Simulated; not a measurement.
# 1T-SrCl2 monolayer in a perpendicular field

What dipole does a perpendicular field induce in the 1T-SrCl2 monolayer, and does the gap follow? A positive field points along +c.

Method: plane-wave DFT, PBE-D3(BJ), built-in PAW.

This is a report of a sequence of runs, with most program output left out.

### Step 1. Set-up

The cell holds 3 atoms: 2 Cl and 1 Sr. Cell: a = 4.008 Å, b = 4.008 Å, c = 21.471 Å, α = 90.0°, β = 90.0°, γ = 120.0°. Vacuum lies along c.

### Step 2. Relaxing the slab

The starting cell is a guess, so the in-plane lattice and the atoms are relaxed first, with the slab cut off from its images along the normal. The program lengthens the vector along the normal by itself, so c and the volume that it reports differ from the typed ones.

input.yaml reads:

```yaml
crystal:
  lattice:
    - [4.008065, 0.0, 0.0]
    - [-2.0040325, 3.47108611, 0.0]
    - [0.0, 0.0, 21.4708469102]
  atoms:
    - { symbol: Cl, position: [0.6666666667, 0.3333333333, 0.419173032] }
    - { symbol: Sr, position: [0.0, 0.0, 0.5] }
    - { symbol: Cl, position: [0.3333333333, 0.6666666667, 0.580826968] }
  periodic: [true, true, false]
kpoints:
  mp_grid: { grid: [12, 12, 1] }
hamiltonian:
  xc: pbe
  dispersion: d3bj
scf:
  occupations: { method: fermi_dirac, width: 0.05 }
  convergence: { dr2_threshold: 1.0e-09 }
relax:
  f_tol: 0.004
  max_steps: 90
  cell: {}
output:
  write_potential: true
  write_density: true
  volumetric_format: npy
```

Command:

```console
$ dft run input.yaml --threads 2 --pin off --max-ram 3072MiB --backend cpu --events-out ev --progress --plain --runs-dir out
```

Run time: 41 s. Hardware: 2 threads of Arm Neoverse V2, shared host; peak memory 0.64 GiB.

Relaxation path:

| step | energy less that of the first step (eV) | largest force component (eV/Å) | volume (Å³) |
| --- | --- | --- | --- |
| 1 | 0.0000 | 0.5014 | 427.69 |
| 2 | -0.1701 | 0.1261 | 451.36 |
| 3 | -0.2508 | 0.1428 | 477.69 |
| 4 | -0.2939 | 0.0512 | 510.92 |
| 5 | -0.2950 | 0.0159 | 515.00 |
| 6 | -0.2951 | 0.0014 | 515.15 |
| 7* | -0.2962 | 0.0012 | 515.15 |

Relaxation steps marked * repeat the geometry before them on a plane-wave basis chosen anew for their cell, so energy and pressure can jump there.

Forces are held to the 12 operations that the run works with; a distortion that breaks them can't arise in this run.

| cell as run | before | after | change |
| --- | --- | --- | --- |
| a (Å) | 4.008 | 4.399 | +9.7 % |
| b (Å) | 4.008 | 4.399 | +9.7 % |

The atoms that moved most (Å, along periodic axes as changes of fractional coordinates times the final cell, across vacuum about the mean position):

| atom | dx | dy | dz | length |
| --- | --- | --- | --- | --- |
| Cl1 | 0.000 | 0.000 | 0.321 | 0.321 |
| Cl3 | 0.000 | 0.000 | -0.321 | 0.321 |

The relaxed structure:

```xyz
3
Lattice="4.3988 0.0000 0.0000 -2.1994 3.8095 0.0000 0.0000 0.0000 30.7417" Properties=species:S:1:pos:R:3
Cl    2.1994    1.2698    9.3215
Sr    0.0000    0.0000   10.7354
Cl    0.0000    2.5397   12.1494
```

Numbers from this step:

```yaml
gap_on_the_k_mesh: 5.860 eV
```

The lattice constant a goes from 4.008 to 4.399 Å.

### Step 3. Atoms held, field 0

A sawtooth potential applies the field, turning back in the middle of the vacuum. With the dipole correction the typed value is the field outside the slab. The induced dipole is small, so the SCF threshold is tight.

The cell differs from the one that the last finished run ended in (c 30.742 → 20.828 Å).

input.yaml reads:

```yaml
crystal:
  lattice:
    - [4.3988139971, 0.0, 0.0]
    - [-2.1994069986, 3.8094846681, 0.0]
    - [0.0, 0.0, 20.8278800638]
  atoms:
    - { symbol: Cl, position: [0.6666666667, 0.3333333333, 0.4321131086] }
    - { symbol: Sr, position: [0.0, 0.0, 0.5] }
    - { symbol: Cl, position: [0.3333333333, 0.6666666667, 0.5678868914] }
kpoints:
  mp_grid: { grid: [12, 12, 1] }
  band_path:
    path: [[0, 0, 0], [0.5, 0, 0], [0.33333333, 0.33333333, 0], [0, 0, 0]]
    npoints: 16
hamiltonian:
  xc: pbe
  dispersion: d3bj
scf:
  occupations: { method: fermi_dirac, width: 0.05 }
  convergence: { dr2_threshold: 1.0e-10 }
efield:
  axis: 3
  dipole_correction: true
  ramp_position: 0.97
  ramp_width: 0.06
  amplitude: 0
output:
  dos: { projected: true, e_range: [-6, 5] }
  bader: true
  write_potential: true
  write_density: true
  volumetric_format: npy
  elf: true
```

Run time: 36 s. Hardware: 2 threads; peak memory 0.48 GiB.

Numbers from this step:

* dipole along the normal: 5.12e-7 e·Å
* gap along the path: 5.859 eV
* smallest direct gap along the path: 5.960 eV
* ionisation energy, upper face: 8.008 eV
* electron affinity, upper face: 2.149 eV
* gap, the smaller of path and mesh: 5.859 eV

Running mean over a fixed 2.7 Å (it still follows the layers) of the planar mean; the ramp of the sawtooth is left out. Table of electron's electrostatic potential energy less the Fermi level by z:

z (Å), electron's electrostatic potential energy less the Fermi level (eV) and a bar from the least value:
```
      3.0       4.99 ##############################
      3.5       4.99 ##############################
      4.0       4.99 ##############################
      4.5       4.99 ##############################
      5.0       4.99 ##############################
      5.5       4.99 ##############################
      6.0       4.98 ##############################
      6.5       4.91 ##############################
      7.0       4.58 #############################
      7.5       3.44 ##########################
      8.0       1.80 ######################
      8.5       0.14 #################
      9.0      -2.50 ##########
      9.5      -5.20 ###
     10.0      -6.25 
     10.5      -6.41 
     11.0      -6.05 #
     11.5      -4.43 #####
     12.0      -1.46 #############
     12.5       0.75 ###################
     13.0       2.37 #######################
     13.5       3.92 ###########################
     14.0       4.76 #############################
     14.5       4.95 ##############################
     15.0       4.98 ##############################
     15.5       4.99 ##############################
     16.0       4.99 ##############################
     16.5       4.99 ##############################
     17.0       4.99 ##############################
     17.5       4.99 ##############################
```

The density of states has structure finer than the step of the table below, so its rows give means over 0.25 eV, whole bins alone (the curve runs from -6 to 3.84 eV). Peaks (eV: height): -4.180: 16.4, -3.990: 26.7, -3.520: 37.0, -3.380: 17.3, -3.240: 13.4, -3.020: 13.6, 3.730: 5.72.

The density of states by energy, zero at the Fermi level of the run, which the smearing sets inside the gap; means over each step:

| energy (eV) | density of states (states/eV a cell) |
| --- | --- |
| -4.75 | 0 |
| -4.50 | 1.87 |
| -4.25 | 6.42 |
| -4.00 | 10.3 |
| -3.75 | 5.41 |
| -3.50 | 13.1 |
| -3.25 | 7.40 |
| -3.00 | 4.24 |
| -2.75 | 0 |
| -2.50 | 0 |
| -2.25 | 0 |
| -2.00 | 0 |
| -1.75 | 0 |
| -1.50 | 0 |
| -1.25 | 0 |
| -1.00 | 0 |
| -0.75 | 0 |
| -0.50 | 0 |
| -0.25 | 0 |
| 0.00 | 0 |
| 0.25 | 0 |
| 0.50 | 0 |
| 0.75 | 0 |
| 1.00 | 0 |
| 1.25 | 0 |
| 1.50 | 0 |
| 1.75 | 0 |
| 2.00 | 0 |
| 2.25 | 0 |
| 2.50 | 0 |
| 2.75 | 0.0112 |
| 3.00 | 0.356 |
| 3.25 | 2.80 |
| 3.50 | 3.30 |

Projected DOS per atom over height of the atomic layer and energy from the Fermi level. Layers: Cl Sr Cl from below.

Ten even steps from '0' (0.00 states/eV) to '9' (4.40 states/eV), each cell a mean:
```
000
000
000
000
000
000
000
000
000
000
000
000
000
000
000
505
909
909
303
000
000
000
```
Columns: height of the atomic layer (Å) from 9 to 11.8; rows upwards: energy from the Fermi level (eV) from -5.96 to 3.85.

The electronic bands at the labelled points (eV, zero at the Fermi level of the run, which the smearing sets inside the gap):

| point | band 9 | band 10 | band 11 | band 12 | band 13 | band 14 | band 15 | band 16 |
| --- | --- | --- | --- | --- | --- | --- | --- | --- |
| Γ | -3.98 | -3.17 | -3.17 | -3.12 | 2.84 | 3.94 | 3.94 | 4.15 |
| halfway | -3.85 | -3.52 | -3.33 | -3.02 | 3.38 | 4.03 | 4.41 | 4.60 |
| M | -3.70 | -3.51 | -3.37 | -3.26 | 3.16 | 4.63 | 5.33 | 5.50 |
| halfway | -3.72 | -3.58 | -3.35 | -3.28 | 3.48 | 4.47 | 4.73 | 5.85 |
| K | -4.00 | -3.41 | -3.38 | -3.38 | 4.04 | 4.28 | 4.28 | 5.96 |
| halfway | -3.86 | -3.53 | -3.40 | -3.03 | 3.64 | 3.91 | 4.39 | 4.61 |
| Γ | -3.98 | -3.17 | -3.17 | -3.12 | 2.84 | 3.94 | 3.94 | 4.15 |

ELF in the ca plane at fractional y = 0.000, with atoms of Sr within 0.2 Å of it. It is the smooth field of the valence electrons, not physical close to the nuclei.

Ten even steps from '0' (0.00) to '9' (0.85), each cell a mean:
```
00000000000000000000169748950000000000000000
00000000000000000000038999720000000000000000
00000000000000000112102675201210000000000000
00000000000000001245421010135542100000000000
00000000000000002467763101467753100000000000
00000000000000012468875102588764210000000000
00000000000000012467874101578764200000000000
00000000000000001356641000256653100000000000
00000000000000000123211342112321000000000000
00000000000000000000015998510000000000000000
00000000000000000000059979940000000000000000
00000000000000000000179506961000000000000000
```
Columns run along c (16.0 Å, from fractional 0.08 to 0.85 of the cell), rows up along a (4.4 Å). Atoms in or near the plane, at fractional coordinates: Sr at (0.50, 0.00).

Electrostatic potential energy in the ca plane at fractional y = 0.000, with atoms of Sr within 0.2 Å of it. With pseudopotentials it is smooth inside the atoms' cores, unlike the true potential.

Ten even steps from '0' (-33 eV) to '9' (3 eV), each cell a mean:
```
99999999999999999998851000168999999999999999
99999999999999999999874001478999999999999999
99999999999999999999887545789999999999999999
99999999999999999999988878889999999999999999
99999999999999999999999889999999999999999999
99999999999999999999999999999999999999999999
99999999999999999999999999999999999999999999
99999999999999999999998888899999999999999999
99999999999999999999987767789999999999999999
99999999999999999999875213678999999999999999
99999999999999999999862000268999999999999999
99999999999999999998750000158999999999999999
```
Columns run along c (16.0 Å, from fractional 0.08 to 0.85 of the cell; values clipped at the 3rd and 97th percentile), rows up along a (4.4 Å). Atoms in or near the plane, at fractional coordinates: Sr at (0.50, 0.00).

Valence density in the ca plane at fractional y = 0.000, with atoms of Sr within 0.2 Å of it. It is the smooth field of the valence electrons, not physical close to the nuclei.

Values in e/Å³, 7 rows by 16 columns, each cell a mean:
```
0.0 0.0 0.0 0.0 0.0 0.0 0.0 0.1 1.9 1.5 0.0 0.0 0.0 0.0 0.0 0.0
0.0 0.0 0.0 0.0 0.0 0.0 0.0 0.1 0.4 0.3 0.0 0.0 0.0 0.0 0.0 0.0
0.0 0.0 0.0 0.0 0.0 0.0 0.0 0.1 0.1 0.1 0.1 0.0 0.0 0.0 0.0 0.0
0.0 0.0 0.0 0.0 0.0 0.0 0.1 0.2 0.1 0.1 0.2 0.0 0.0 0.0 0.0 0.0
0.0 0.0 0.0 0.0 0.0 0.0 0.0 0.1 0.1 0.1 0.1 0.0 0.0 0.0 0.0 0.0
0.0 0.0 0.0 0.0 0.0 0.0 0.0 0.1 0.9 0.6 0.0 0.0 0.0 0.0 0.0 0.0
0.0 0.0 0.0 0.0 0.0 0.0 0.0 0.2 2.0 1.7 0.1 0.0 0.0 0.0 0.0 0.0
```
Columns run along c (16.0 Å, from fractional 0.08 to 0.85 of the cell), rows up along a (4.4 Å). Atoms in or near the plane, at fractional coordinates: Sr at (0.50, 0.00).

The gap is 5.86 eV, with the valence edge 8.01 eV and the conduction edge 2.15 eV under the upper vacuum level.

### Step 4. Atoms held, field 0.05 V/Å

input.yaml: that of step 3 with these lines changed.

```diff
@@ -25,6 +25,4 @@
   ramp_width: 0.06
-  amplitude: 0
+  amplitude: 0.05
 output:
-  dos: { projected: true, e_range: [-6, 5] }
-  bader: true
   write_potential: true
@@ -32,2 +30 @@
   volumetric_format: npy
-  elf: true
```

Run time: 27 s. Hardware: 2 threads; peak memory 0.48 GiB; 27 s of CPU time.

The dipole is 0.0161 e·Å, and the gap 5.857 eV.

### Step 5. Single point, field -0.05 V/Å

input.yaml: that of step 4 with these lines changed.

```diff
@@ -25,3 +25,3 @@
   ramp_width: 0.06
-  amplitude: 0.05
+  amplitude: -0.05
 output:
```

Elapsed: 31 s, on 2 threads; peak memory 0.47 GiB.

The dipole is -0.0161 e·Å, and the gap 5.857 eV.

### Step 6. Single point, field 0.1 V/Å

input.yaml: that of step 5 with these lines changed.

```diff
@@ -25,3 +25,3 @@
   ramp_width: 0.06
-  amplitude: -0.05
+  amplitude: 0.1
 output:
```

Wall time 25 s (2 threads); peak memory 0.46 GiB; 27 s of CPU time.

The dipole is 0.0321 e·Å, and the gap 5.849 eV.

### Step 7. Single point, field 0.2 V/Å

input.yaml: that of step 6 with these lines changed.

```diff
@@ -25,3 +25,3 @@
   ramp_width: 0.06
-  amplitude: 0.1
+  amplitude: 0.2
 output:
```

Wall time 31 s (2 threads); peak memory 0.47 GiB; 28 s of CPU time.

The dipole is 0.0642 e·Å, and the gap 5.819 eV.

### Step 8. Single point, field 0.3 V/Å

input.yaml: that of step 7 with these lines changed.

```diff
@@ -25,4 +25,6 @@
   ramp_width: 0.06
-  amplitude: 0.2
+  amplitude: 0.3
 output:
+  dos: { projected: true, e_range: [-6, 5] }
+  bader: true
   write_potential: true
@@ -30 +32,2 @@
   volumetric_format: npy
+  elf: true
```

Wall time 41 s (2 threads); peak memory 0.46 GiB.

The dipole is 0.0964 e·Å, and the gap 5.763 eV.

### Step 9. Response, atoms held

This step: plane-wave DFT, PBE-D3(BJ), built-in PAW; response to a field along the normal, atoms held.

The dipoles give the slope, and the difference of two potentials shows where the field is screened.

This step gave:

```yaml
equivalent_conductor_thickness_p_eps_0ae: 3.468 Å
distance_between_the_outer_atoms: 2.828 Å
```

The dipole of the cell by applied field:

| applied field (V/Å) | dipole of the cell (e·Å) |
| --- | --- |
| -0.050 | -0.0161 |
| 0.000 | 5.1e-7 |
| 0.050 | 0.0161 |
| 0.100 | 0.0321 |
| 0.200 | 0.0642 |
| 0.300 | 0.0964 |

Local field over the applied field, running mean. From the potentials at -0.05 and 0.05 V/Å; running mean over 2.5 Å. Table of local field over applied field by z:

z (Å), local field over applied field and a bar from the least value:
```
      4.5      1.000 ##############################
      5.0      0.999 ##############################
      5.5      0.996 ##############################
      6.0      0.985 #############################
      6.5      0.957 ############################
      7.0      0.887 #########################
      7.5      0.771 ####################
      8.0      0.633 ##############
      8.5      0.499 ########
      9.0      0.393 ####
      9.5      0.332 #
     10.0      0.310 
     10.5      0.306 
     11.0      0.314 
     11.5      0.347 ##
     12.0      0.424 #####
     12.5      0.543 ##########
     13.0      0.681 ################
     13.5      0.815 ######################
     14.0      0.917 ##########################
     14.5      0.970 #############################
     15.0      0.990 ##############################
     15.5      0.997 ##############################
     16.0      0.999 ##############################
     16.5      1.000 ##############################
```

Electrons, planar mean, per unit field. Induced electron density against z:

| z (Å) | induced electron density (e/Å³ per V/Å) |
| --- | --- |
| 4.05 | 3.3e-7 |
| 4.34 | 7.2e-7 |
| 4.77 | 2.3e-6 |
| 5.06 | 5.1e-6 |
| 5.50 | 1.6e-5 |
| 5.79 | 3.4e-5 |
| 6.07 | 7.0e-5 |
| 6.51 | 2.0e-4 |
| 6.80 | 3.8e-4 |
| 7.09 | 7.1e-4 |
| 7.52 | 0.00161 |
| 7.81 | 0.00245 |
| 8.24 | 0.00297 |
| 8.53 | 0.00199 |
| 8.82 | 0.00103 |
| 9.26 | 1.1e-4 |
| 9.55 | -2.6e-4 |
| 9.84 | -6.8e-4 |
| 10.27 | -3.2e-4 |
| 10.56 | 3.2e-4 |
| 10.99 | 6.8e-4 |
| 11.28 | 2.6e-4 |
| 11.57 | -1.1e-4 |
| 12.01 | -0.00103 |
| 12.29 | -0.00199 |
| 12.58 | -0.00297 |
| 13.02 | -0.00245 |
| 13.31 | -0.00161 |
| 13.74 | -7.1e-4 |
| 14.03 | -3.8e-4 |
| 14.32 | -2.0e-4 |
| 14.75 | -7.0e-5 |
| 15.04 | -3.4e-5 |
| 15.33 | -1.6e-5 |
| 15.77 | -5.1e-6 |
| 16.05 | -2.3e-6 |
| 16.49 | -7.2e-7 |
| 16.78 | -3.3e-7 |

The smaller of the gaps on the path and on the k-mesh, counted as 0 under 0.03 eV; in a wide-gap layer a fall can come from a state in the tilted vacuum. The gap by applied field:

| applied field (V/Å) | gap (eV) |
| --- | --- |
| -0.050 | 5.86 |
| 0.000 | 5.86 |
| 0.050 | 5.86 |
| 0.100 | 5.85 |
| 0.200 | 5.82 |
| 0.300 | 5.76 |

By hand: between -0.05 and 0.05 V/Å the dipole changes by 0.03211 e·Å, a slope of 0.3211 e·Å²/V. A perfect conductor of thickness t has p = ε₀AEt, so t = 180.95 × 0.3211 / 16.757 = 3.47 Å (e/ε₀ = 180.95 V·Å, A in Å²).

The induced dipole is that of a conductor 3.47 Å thick.

### Step 10. Relaxing in the field, field 0.1 V/Å

This step: plane-wave DFT, PBE-D3(BJ), built-in PAW.

Now the atoms may follow the field. A weak field makes forces of meV/Å to tens of meV/Å, so the force tolerance is set well below the usual one.

input.yaml, the sections that differ from step 8:

```yaml
kpoints:
  mp_grid: { grid: [12, 12, 1] }
efield:
  axis: 3
  dipole_correction: true
  ramp_position: 0.97
  ramp_width: 0.06
  amplitude: 0.1
relax:
  f_tol: 0.001
  max_steps: 60
output:
  write_potential: true
  write_density: true
  volumetric_format: npy
# crystal, hamiltonian, scf: as in step 8
```

Wall time 30 s (2 threads); peak memory 0.47 GiB.

The steps of the relaxation:

| step | energy less that of the first step (eV) | largest force component (eV/Å) |
| --- | --- | --- |
| 1 | 0.0000 | 0.0708 |
| 2 | -0.0003 | 0.0279 |
| 3 | -0.0004 | 0.0001 |

Forces are held to the 6 operations that the run works with; a distortion that breaks them can't arise in this run.

The relaxed structure:

```cif
data_structure
_symmetry_space_group_name_H-M 'P 1'
_symmetry_Int_Tables_number 1
_cell_length_a 4.3988
_cell_length_b 4.3988
_cell_length_c 20.8279
_cell_angle_alpha 90.000
_cell_angle_beta 90.000
_cell_angle_gamma 120.000
_cell_volume 349.02
loop_
_atom_site_label
_atom_site_type_symbol
_atom_site_fract_x
_atom_site_fract_y
_atom_site_fract_z
_atom_site_occupancy
Cl1 Cl 0.66667 0.33333 0.43191 1
Sr2 Sr 0.00000 0.00000 0.50035 1
Cl3 Cl 0.33333 0.66667 0.56773 1
```

This step gave:

```yaml
gap_on_the_k_mesh: 5.855 eV
dipole_along_the_normal: 0.03995 e·Å
```

The relaxation took 3 steps and lowered the energy by 3.9e-4 eV; the largest force on the free atoms ends at 9.7e-5 eV/Å.

The dipole is 0.0399 e·Å, and the gap on the mesh 5.855 eV.

### Step 11. Relaxing in the field, field -0.1 V/Å

The opposite sign, again from the field-free geometry; the difference of the two cancels what relaxes without a field.

input.yaml: that of step 10 with these lines changed.

```diff
@@ -22,3 +22,3 @@
   ramp_width: 0.06
-  amplitude: 0.1
+  amplitude: -0.1
 relax:
```

Run time: 30 s. Hardware: 2 threads; peak memory 0.46 GiB.

The steps of the relaxation:

| step | energy less that of the first step (eV) | largest force component (eV/Å) |
| --- | --- | --- |
| 1 | 0.0000 | 0.0708 |
| 2 | -0.0003 | 0.0279 |
| 3 | -0.0004 | 0.0001 |

Forces are held to the 6 operations that the run works with; a distortion that breaks them can't arise in this run.

The relaxed structure:

```xyz
3
Lattice="4.3988 0.0000 0.0000 -2.1994 3.8095 0.0000 0.0000 0.0000 20.8279" Properties=species:S:1:pos:R:3
Cl    2.1994    1.2698    9.0032
Sr    0.0000    0.0000   10.4066
Cl    0.0000    2.5397   11.8320
```

Numbers from this step:

```yaml
dipole_along_the_normal: -0.03995 e·Å
```

The relaxation took 3 steps and lowered the energy by 3.9e-4 eV; the largest force on the free atoms ends at 9.7e-5 eV/Å.

The dipole is -0.0399 e·Å, and the gap on the mesh 5.855 eV.

(Continued in part 2 of 2.)

[Logs are printed without paths, hosts, clocks, repeated set-up lines and the standing remarks that a program may print on its own settings, such as how far it seeks lower states.]

[Hosts, paths, dates, database ids (printed as entryN), source tags and the programs' standing remarks are cut or masked in the printed files.]

[Maps of the electrostatic potential energy from the program leave out the sawtooth potential of an applied field or a dipole correction, so their vacuum need not be flat; planar profiles and work functions include it.]

[The density of states shown here was stored with 400 of the rows of the run's finer table, so its peaks can read low, often by over a quarter, or be missed, and its means over a window can be off by a tenth or more.]
